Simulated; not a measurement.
The structure comes from a relaxation in the same program, started in the wurtzite type, and has space group P6_3mc. Whether it is a known phase or the ground state wasn't checked.

TePd: DFT, PBE, PAW with the program's default frozen-core files, scalar-relativistic.

Command: `dft run input.yaml --threads 1 --pin off --max-ram 3072MiB --backend cpu --events-out ev --progress --plain --runs-dir out` The run took about 68 s on 1 thread of a shared machine.

```yaml
crystal:
  lattice:
    - [4.3574221439, 0.0, 0.0]
    - [-2.178711072, 3.7736382716, 0.0]
    - [0.0, 0.0, 6.7646658964]
  atoms:
    - { symbol: Pd, position: [0.3333333333, 0.6666666667, -0.0051290746] }
    - { symbol: Pd, position: [0.6666666667, 0.3333333333, 0.4948709254] }
    - { symbol: Te, position: [0.3333333333, 0.6666666667, 0.3811290746] }
    - { symbol: Te, position: [0.6666666667, 0.3333333333, 0.8811290746] }
kpoints:
  mp_grid: { grid: [9, 9, 5] }
  band_path:
    path:
      - [0.0, 0.0, 0.0]
      - [0.5, 0.0, 0.0]
      - [0.3333333333, 0.3333333333, 0.0]
      - [0.0, 0.0, 0.0]
      - [0.0, 0.0, 0.5]
      - [0.5, 0.0, 0.5]
      - [0.3333333333, 0.3333333333, 0.5]
      - [0.0, 0.0, 0.5]
      - [0.5, 0.0, 0.5]
    npoints: 14
scf:
  occupations: { method: fermi_dirac, width: 0.08 }
hamiltonian:
  xc: pbe
  pseudopotentials: { kind: paw }
output:
  forces: true
  stress: true
  eigenvalues: true
  efg: { contact_densities: true }
  populations: true
  bader: true
  dos: { projected: true, de: 0.2, e_range: [-14, 8] }
  write_density: true
  write_potential: true
  elf: true
  volumetric_format: npy
```

Output:

```
Pd, Te: output.efg is read without spin–orbit coupling, which moves field gradients at and beside such atoms by some per cent and up to a factor of two; PAW files take it under magnetization.noncollinear and magnetization.spin_orbit
Engine: dft
Pseudopotentials: kind: paw
Pseudopotential: Pd, paw, valence charge 18, recommended cutoff 420 eV (normal)
Pseudopotential: Te, paw, valence charge 16, recommended cutoff 420 eV (normal)
Functional definition: PBE
  parameter kappa = 0.804
  parameter beta = 0.06672455060314922
  exchange = pbe_x(kappa = kappa, mu = beta*pi^2/3)
  correlation = pbe_c(beta = beta)
Crystal: 4 atoms, lattice volume = 111.234 Å³
Basis set: ecut = 420 eV, 2189 PW (Γ), exchange–correlation on 60×60×96 points (8 copies of the dense FFT grid, shifted against one another)
Bands: 41, of which v1, the nominal top of the filled ones, is band 34 counted from 1 (33 counted from 0)
Symmetry: 12 space group operations
Space group: P63mc (ITA 186), of the structure as read, at distance tolerance 4.8e-5 Å
k-points: 36 of 405 (time reversal used)
Non-local potential: Pd, projectors of the file, l = 0: 2, l = 1: 2, l = 2: 2, l = 3: 1
Non-local potential: Te, projectors of the file, l = 0: 2, l = 1: 2, l = 2: 2, l = 3: 2
PAW form: soft (Blöchl's): semilocal exchange-correlation on the pseudo side does not see the compensation charge
PAW one-centre angular grid: Pd, 590 points (default); XC on 64 Gauss nodes
PAW one-centre angular grid: Te, 590 points (default); XC on 64 Gauss nodes
Initial density: superposition of atomic densities (neutral atoms: chi_scale 0, normalization atom), corrected by the library's trained network
Initial wavefunctions: pseudopotential atomic-orbital guess
Functional: x = pbe(κ = 0.804, μ = 0.2195149727645171), c = pbe(β = 0.06672455060314922)
SCF iter   1: F=—  HF=-27906.190187 eV  |F-HF|=—  |Δ(HF+E_count)|=         —  Δρ=2.25e-3  dr2=4.77e-3  ethr=1.77e-3  ⟨swp⟩=6.4  Hψ=6008  notcnv=0  defer=7
preconditioner: auto → LDOS  [metal: Δε(μ)=0.048 eV  Ē_g=8.185 eV  σ=0.080 eV  W_gap=0.15  n_scr=34 (ndim 8)  ℏωp=19.9 eV  f_vac=0.103  D(μ)=3.26/eV (n_scr^D=22)  β→1.0]
SCF iter   2: F=—  HF=-27906.191812 eV  |F-HF|=—  |Δ(HF+E_count)|=   1.62e-3  Δρ=9.14e-4  dr2=8.99e-4  ethr=7.01e-6  ⟨swp⟩=2.1  Hψ=2926  notcnv=0  defer=29
SCF iter   3: F=—  HF=-27906.191621 eV  |F-HF|=—  |Δ(HF+E_count)|=   1.91e-4  Δρ=3.87e-4  dr2=1.90e-4  ethr=1.32e-6  ⟨swp⟩=2.1  Hψ=2464  notcnv=0  defer=29
SCF iter   4: F=—  HF=-27906.191577 eV  |F-HF|=—  |Δ(HF+E_count)|=   4.32e-5  Δρ=8.81e-5  dr2=1.00e-5  ethr=2.79e-7  ⟨swp⟩=2.0  Hψ=2372  notcnv=0  defer=29
SCF iter   5: F=—  HF=-27906.191571 eV  |F-HF|=—  |Δ(HF+E_count)|=   6.60e-6  Δρ=1.74e-5  dr2=4.22e-7  ethr=1.47e-8  ⟨swp⟩=2.0  Hψ=1974  notcnv=0  defer=29
SCF iter   6: F=-27906.191571 eV  HF=-27906.191571 eV  |F-HF|=4.95e-9  |Δ(HF+E_count)|=   1.00e-7  Δρ=5.17e-6  dr2=2.96e-8  ethr=1.47e-10  ⟨swp⟩=14.9  Hψ=11081  notcnv=0
SCF 1 converged in 6 iterations: F = -27906.191571 eV  dr2 = 2.96e-8
  greatest PAW one-centre occupation: 0.999 electrons in one spin orbital (limit 2), on the Pd atom at site 1 (counted from 0), in its partial waves of l = 0
NSCF: frozen V_eff on 113 k-points
SCF converged after 6 iterations
Free energy (F): -27906.191571 eV
Harris-Foulkes:  -27906.191571 eV  (|F-HF|=4.95e-9)
Internal energy: -27906.121164 eV  (E = F + TS)
E sigma→0 (E₀):  -27906.156367 eV
Entropy (-TS):   -0.070407 eV (-17.602 meV/atom)
Fermi energy:    9.916538 eV
--- Per-component energies (eV) ---
  E_band       = -1134.973504
  E_kinetic    = 1389.088355
  E_local      = -8302.846572  (includes V_loc(G=0)·N_el)
  E_nonlocal   = -184.993360
  E_hartree    = 4008.154491
  E_xc         = -584.299339
  E_vxc        = -629.329459  (∫ρ·V_xc dr)
  E_paw        = -16827.909035  (= ΣΔE_a)
  E_vpaw       = -1423.211546  (= ΣTr[D̂ρ^β])
  E_aug_tail   = 0.000043  (compensation charges beyond the density's cutoff)
  E_ewald      = -7403.315747
  E_smearing   = -0.070407  (= −TS)
  E_closure    = -0.000000  (closes the sum)
  Σ components = -27906.191571   (vs F -27906.191571, Δ=0.00e0)
--- Forces (eV/Å), atoms counted from 1 ---
  atom   1  Pd     0.00000000    -0.00000000     0.00146030
  atom   2  Pd    -0.00000000     0.00000000     0.00146030
  atom   3  Te     0.00000000     0.00000000    -0.00153320
  atom   4  Te    -0.00000000     0.00000000    -0.00153320
  max |Σ_I F_I| component: 1.46e-4 eV/Å
--- Stress (GPa, compression-positive) ---
        0.007990       0.000000       0.000000
        0.000000       0.007990      -0.000000
        0.000000      -0.000000      -0.008242
  P = ⅓ Tr σ = 0.0026 GPa (0.026 kbar)
--- PAW observables at the nuclei: V_zz in 10²¹ V/m², potentials from the cell's mean, atoms counted from 1 ---
  atom   1  Pd V_zz =    +3.634792   η = 0.0000   by run symmetry: allowed
            electrostatic potential = -7245.529183 V   contact ρ = 865651.422371 e/Å³
  atom   2  Pd V_zz =    +3.634792   η = 0.0000   by run symmetry: allowed
            electrostatic potential = -7245.529183 V   contact ρ = 865651.422371 e/Å³
  atom   3  Te V_zz =    +8.637310   η = 0.0000   by run symmetry: allowed
            electrostatic potential = -8648.038598 V   contact ρ = 1468735.941201 e/Å³
  atom   4  Te V_zz =    +8.637310   η = 0.0000   by run symmetry: allowed
            electrostatic potential = -8648.038598 V   contact ρ = 1468735.941201 e/Å³
--- Band table (eV; the first three rows and the last of 36) ---
  k-point 0: bands = ["-74.5109", "-74.5109", "-40.2867", "-40.2853", "-40.2521", "-40.2521", "-40.2519", "-40.2519", "-27.2347", "-27.2326", "-27.2163", "-27.2163", "-27.2158", "-27.2158", "-27.1940", "-27.1940", "-27.1936", "-27.1936", "-2.2089", "-1.4159", "5.3492", "5.6150", "5.6150", "5.7398", "5.7718", "5.7718", "7.1158", "7.1158", "7.3672", "7.3672", "7.6250", "10.5371", "10.5371", "11.6640", "11.9384", "11.9384", "12.7235", "13.1343", "15.8068", "15.8068", "16.7364"]
  k-point 1: bands = ["-74.5109", "-74.5109", "-40.2866", "-40.2855", "-40.2521", "-40.2521", "-40.2519", "-40.2519", "-27.2345", "-27.2328", "-27.2163", "-27.2163", "-27.2158", "-27.2158", "-27.1940", "-27.1940", "-27.1937", "-27.1937", "-2.1403", "-1.4996", "5.3048", "5.6207", "5.6207", "5.6515", "5.7465", "5.7465", "7.1507", "7.1507", "7.3565", "7.3565", "8.0155", "10.6495", "10.6495", "11.0200", "11.7789", "11.7789", "13.1979", "13.3539", "15.8588", "15.8588", "16.2272"]
  k-point 2: bands = ["-74.5109", "-74.5109", "-40.2862", "-40.2858", "-40.2520", "-40.2520", "-40.2520", "-40.2520", "-27.2340", "-27.2333", "-27.2161", "-27.2161", "-27.2159", "-27.2159", "-27.1939", "-27.1939", "-27.1938", "-27.1938", "-1.9542", "-1.7100", "5.3127", "5.4595", "5.6444", "5.6444", "5.6919", "5.6919", "7.2324", "7.2324", "7.3124", "7.3124", "8.9383", "10.0181", "10.9628", "10.9628", "11.3915", "11.3915", "13.4130", "13.7037", "16.0571", "16.0571", "16.2459"]
  k-point 35: bands = ["-74.5109", "-74.5109", "-40.2859", "-40.2859", "-40.2524", "-40.2524", "-40.2524", "-40.2522", "-27.2331", "-27.2331", "-27.2172", "-27.2172", "-27.2162", "-27.2159", "-27.1947", "-27.1947", "-27.1942", "-27.1942", "-1.3159", "-1.3159", "5.2682", "5.2682", "5.7398", "5.8615", "6.1835", "6.1835", "7.0645", "7.1106", "7.5283", "7.5283", "7.8954", "7.8954", "8.1630", "8.6485", "10.0171", "10.0171", "15.1713", "15.1713", "15.7669", "16.9588", "17.0094"]
--- Löwdin populations: 4 sites ---
  site symbol       q [e]
     0     Pd     17.2671
     1     Pd     17.2671
     2     Te     16.4803
     3     Te     16.4803
  spilling = 0.007430 (of n_electrons = 68.000000)
--- Bader charges: 4 sites ---
  site symbol  charge [e]  shift [e]
     0     Pd     -0.1979     0.0027
     1     Pd     -0.1979     0.0027
     2     Te      0.1979     0.0027
     3     Te      0.1978     0.0027
  estimated error of the sums over rays = 3.2e-4 e
```

populations.tsv:

```
# site	symbol	l	j	q
# orbitals = lowdin
# n_electrons = 68.000000
# spilling = 0.007430
0	Pd	0_4S	-	1.997953
0	Pd	1_4P	-	5.994808
0	Pd	2_4D	-	9.274335
1	Pd	0_4S	-	1.997953
1	Pd	1_4P	-	5.994808
1	Pd	2_4D	-	9.274335
2	Te	0_5S	-	1.976310
2	Te	1_5P	-	4.504250
2	Te	2_4D	-	9.999739
3	Te	0_5S	-	1.976310
3	Te	1_5P	-	4.504250
3	Te	2_4D	-	9.999739
```

bader_charges.tsv:

```
# site	symbol	x_ang	y_ang	z_ang	partial_charge_e	electrons	volume_ang3	relative_density_drop	shared_charge_e	partial_wave_shift_e
# quadrature_error_electrons = 3.2e-4
0	Pd	0.0000	2.5158	-0.0347	-0.19786	46.19786	24.29	-	-0.19786	0.00268
1	Pd	2.1787	1.2579	3.3476	-0.19785	46.19785	24.29	-	-0.19785	0.00268
2	Te	0.0000	2.5158	2.5782	0.19786	51.80214	31.32	-	0.19786	0.00268
3	Te	2.1787	1.2579	5.9605	0.19784	51.80216	31.32	-	0.19784	0.00268
```

Spin polarisation is left out, and whether a magnetic state lies lower isn't shown here.
